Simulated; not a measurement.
Level of theory: DFT PBE, scalar-relativistic, plane waves, PAW. All cells share a 420 eV cutoff and Γ-centred k meshes spaced about 0.3 Å⁻¹ or finer (0.25 for metals, 2π included). No spin polarisation in the final relaxations.

Temperature and zero-point effects are left out. All come from trial cells, and lower structures may exist.

Question: Which of these relaxed structures of La5N is the lowest in energy?
A.

```
CELL_PARAMETERS angstrom
3.70363 0.00000 0.00000
-1.85182 3.20744 0.00000
0.00000 0.00000 15.96057
ATOMIC_POSITIONS crystal
La 0.66667 0.33333 0.91126
La 0.33333 0.66667 0.08874
La 0.33333 0.66667 0.68568
La 0.00000 0.00000 0.50000
La 0.66667 0.33333 0.31432
N 0.00000 0.00000 0.00000
```

B.

```
CELL_PARAMETERS angstrom
3.73423 0.00000 0.00000
-1.86712 3.23394 0.00000
0.00000 0.00000 31.09712
ATOMIC_POSITIONS crystal
La 0.00000 0.00000 0.00000
La 0.66667 0.33333 0.90638
La 0.33333 0.66667 0.09362
La 0.00000 0.00000 0.69556
La 0.66667 0.33333 0.59641
La 0.33333 0.66667 0.40359
La 0.00000 0.00000 0.50000
La 0.66667 0.33333 0.21045
La 0.00000 0.00000 0.30444
La 0.33333 0.66667 0.78955
N 0.66667 0.33333 0.05343
N 0.33333 0.66667 0.94657
```

C.

```
CELL_PARAMETERS angstrom
-4.25655 4.25655 2.65093
4.25655 -4.25655 2.65093
4.25655 4.25655 -2.65093
ATOMIC_POSITIONS crystal
La 0.72247 0.90914 0.63161
La 0.09086 0.72247 0.81334
La 0.90914 0.27753 0.18666
La 0.27753 0.09086 0.36839
La 0.50000 0.50000 0.00000
N 0.00000 0.00000 0.00000
```

Answer: B. It has space group P-3m1 (No. 164); the next, C, with space group I4/m (No. 87), lies 15 meV/atom higher. Counting La atoms around N (those within 1.25 times the shortest such distance or 1.15 times the sum of covalent radii; a plus sign parts nearer from farther groups), the lowest has N 3+3 and the next has N 6.

For metals, differences of a few meV/atom aren't resolved. Cells relaxed within their symmetry can be saddle points. Some types were kept out of the candidates beforehand, so the set may lack a known form.

Timing: 6 of the runs behind this (PBE cell relaxation; inputs of 6 to 12 atoms) needed 48 s to 6.4 min of wall time each (median 2.5 min), on one thread of Intel Xeon Platinum 8259CL (Skylake/Cascade Lake). Launch command: `dft run input.yaml --threads 1 --pin off --max-ram 2560MiB --backend cpu --events-out ev --progress --plain --runs-dir out`. The hosts were shared with other jobs. The program was a development build.
